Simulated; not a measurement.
Pd, hcp: geometry optimisation

Level of theory: DFT, PBEsol, plane waves (420 eV) with PAW, scalar-relativistic. (PAW data from PBE, frozen cores regenerated.)

k-point mesh 13×13×7, Fermi-Dirac smearing 0.05 eV, starting moments 0.50 ×2 μB. Cell and atoms relax.

Starting structure:

```yaml
crystal:
  lattice:
    - [2.75050, 0.00000, 0.00000]
    - [-1.37525, 2.38200, 0.00000]
    - [0.00000, 0.00000, 4.49157]
  atoms:
    - { symbol: Pd, position: [0.33333, 0.66667, 0.25000] }
    - { symbol: Pd, position: [0.66667, 0.33333, 0.75000] }
```

Task: What cell does the relaxation end in?

Result: P6_3/mmc with a = 2.717 Å, c = 4.573 Å (c/a = 1.683); 14.62 Å³ per atom against 14.71 at the start (-0.7 %).

Task: How much energy does the relaxation gain?

Result: 4.0 meV per atom.

Task: Which magnetic state does it end in?

Result: non-magnetic.

Cost: the PBEsol relaxation behind this (2 atoms in its input) took 15 s of wall time on 2 threads of Intel Xeon Platinum 8559C (Emerald Rapids). The host was shared, and the program was a development build.
